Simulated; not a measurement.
An ordered 6-atom cell of Al₂GaSb₃ on the zincblende lattice (P3m1) was put through the program (plane waves). The cell was relaxed beforehand with r2SCAN.

The cell given to it:
```
Al Ga Sb
1.0
     4.36095    0.00000    0.00000
    -2.18047    3.77669    0.00000
     0.00000    0.00000   10.66090
Al Ga Sb
2 1 3
Direct
  0.00000 0.00000 0.00037
  0.66667 0.33333 0.66567
  0.33333 0.66667 0.33354
  0.66667 0.33333 0.91672
  0.33333 0.66667 0.58271
  0.00000 0.00000 0.25098
```

Main lines of the log:
```
scf.n_extra_bands = 10 over 64 filled bands (N_el = 64.0): the run solves 74 bands
Functional definition: PBE
Crystal: 6 atoms, lattice volume = 175.584 Å³
Basis set: ecut = 420 eV, 3437 PW (Γ)
Bands: 74, of which v1, the nominal top of the filled ones, is band 64 counted from 1 (63 counted from 0)
Symmetry: 6 space group operations + 6 with time reversal
Magnetic group: BNS 156.50 (UNI 1280)
k-points: 69 of 576 (time reversal used)
Projection manifold: j_resolved (fully-relativistic pseudo-atomic orbitals)
preconditioner: auto → Resta (q_TF=auto, 2.306 Å⁻¹)  ε∞=3.5  [insulator: Δε(μ)=0.295 eV  σ=0.020 eV  ℏωp=16.3 eV]
SCF converged after 9 iterations
Free energy (F): -24319.799901 eV
Fermi energy:    6.918459 eV
--- Per-component energies (eV) ---
  E_band       = -687.117054
  E_kinetic    = 782.248716
  E_local      = -8505.079352
  E_nonlocal   = 1537.109853
  E_hartree    = 3906.260954
  E_xc         = -562.397438
  E_vxc        = -402.510162
  E_paw        = -16662.702081
  E_vpaw       = -1911.401954
  E_ewald      = -4815.240425
  E_smearing   = -0.000001
--- Forces (eV/Å), atoms counted from 1 ---
  atom   1  Al      0.00000      0.00000      0.00016
  atom   2  Al      0.00000      0.00000      0.01542
  atom   3  Ga      0.00000      0.00000    -0.01978
  atom   4  Sb      0.00000      0.00000    -0.00365
  atom   5  Sb      0.00000      0.00000      0.05282
  atom   6  Sb      0.00000      0.00000    -0.04498
--- Stress (GPa, compression-positive) ---
        1.394768       0.000000       0.000000
        0.000000       1.394768       0.000000
        0.000000       0.000000       1.543442
  P = ⅓ Tr σ = 1.4443 GPa (14.443 kbar)
--- Band table (eV; the first three rows and the last of 69) ---
  k-point 0: bands = […, 5.9609, 5.9609, 6.0792, 6.0792, 6.7512, 6.7512, 6.7584, 6.7584, 7.0676, 7.0676, 7.9332, 7.9332, 7.9766, 7.9766, …]
  k-point 1: bands = […, 5.7746, 5.7750, 6.1287, 6.1295, 6.2819, 6.2819, 6.6586, 6.6589, 7.3175, 7.3175, 7.9914, 7.9914, 8.3129, 8.3129, …]
  k-point 2: bands = […, 5.9071, 5.9071, 6.0846, 6.0846, 6.3130, 6.3130, 6.4932, 6.4932, 7.3385, 7.3385, 8.1042, 8.1042, 8.4104, 8.4104, …]
  k-point 68: bands = […, 3.5153, 3.5301, 4.3807, 4.3808, 4.3878, 4.5127, 4.5128, 4.5235, 9.3211, 9.3778, 9.6555, 9.6846, 9.8490, 9.8708, …]
```

The file bands.tsv (bands near the Fermi energy, numbered from 0, rounded):
```tsv
# k_distance	band_54	band_55	band_56	band_57	band_58	band_59	band_60	band_61	band_62	band_63	band_64	band_65	band_66	band_67	band_68	band_69	band_70	band_71
# fermi_ev = 6.918459
# [0, 0, 0] at k_distance = 0.000000
# [0.5, 0, 0] at k_distance = 0.831838
# [0.3333333333, 0.3333333333, 0] at k_distance = 1.312099
# [0, 0, 0.5] at k_distance = 2.316810
# [0.5, 0, 0.5] at k_distance = 3.148647
# [0.3333333333, 0.3333333333, 0.5] at k_distance = 3.628909
# [-0.005208, 0.002604, 0] at k_distance = 4.637228
# levels_relative_to = fermi_ev
0.000	-1.048	-1.048	-0.958	-0.958	-0.839	-0.839	-0.167	-0.167	-0.160	-0.160	0.149	0.149	1.015	1.015	1.058	1.058	2.550	2.550
0.832	-2.763	-2.763	-2.551	-2.551	-2.519	-2.519	-1.809	-1.809	-1.732	-1.732	0.857	0.857	0.871	0.871	1.599	1.599	1.739	1.739
1.312	-3.900	-3.691	-3.679	-3.670	-2.058	-2.055	-2.043	-2.033	-2.032	-2.022	1.242	1.264	1.569	1.581	1.628	1.638	4.604	4.796
2.317	-1.188	-1.188	-1.011	-1.011	-0.834	-0.834	-0.605	-0.605	-0.425	-0.425	0.420	0.420	1.186	1.186	1.492	1.492	2.988	2.988
3.149	-3.106	-3.106	-2.425	-2.425	-2.375	-2.375	-1.551	-1.551	-1.166	-1.166	0.565	0.565	1.100	1.100	1.209	1.209	2.401	2.401
3.629	-3.610	-3.450	-3.403	-3.388	-2.538	-2.538	-2.531	-2.406	-2.406	-2.395	2.403	2.459	2.737	2.766	2.931	2.952	3.173	3.178
4.637	-1.049	-1.049	-0.959	-0.959	-0.841	-0.840	-0.176	-0.167	-0.163	-0.161	0.148	0.163	1.013	1.020	1.059	1.061	2.551	2.551
```
In order the rows are Γ, M, K, A, L, H, (-0.005, 0.003, 0).

Question: Write the input file that gave this output.

Answer:
```yaml
crystal:
  # lattice and atoms as above
kpoints:
  mp_grid: { grid: [12, 12, 4] }
  band_path:
    path:
      - [0.0, 0.0, 0.0]
      - [0.5, 0.0, 0.0]
      - [0.3333333333, 0.3333333333, 0.0]
      - [0.0, 0.0, 0.5]
      - [0.5, 0.0, 0.5]
      - [0.3333333333, 0.3333333333, 0.5]
      - [-0.005208, 0.002604, 0.0]
    npoints: 1
hamiltonian:
  xc: pbe
scf:
  occupations: { method: fermi_dirac, width: 0.02 }
  n_extra_bands: 10
magnetization:
  noncollinear: true
  spin_orbit: true
output:
  forces: true
  stress: true
  eigenvalues: true
```
Each band holds one electron and the count is doubled, so the run is non-collinear with spin-orbit coupling. A single point prints forces and stress when the output block asks for them. This is the file that was run, less any keys that only write grids; thresholds and some counts can't be read off the log exactly.

Run as `dft run input.yaml --threads 4 --pin off --max-ram 6451MiB --backend cpu --events-out ev --progress --plain --runs-dir out`. Wall time 27 s on 4 threads of AMD EPYC 9R45 96-Core Processor (Zen 5) (shared host), load about 0.5 per core; peak host memory 2.2 GiB.

Non-magnetic throughout. Whether this structure exists isn't addressed.
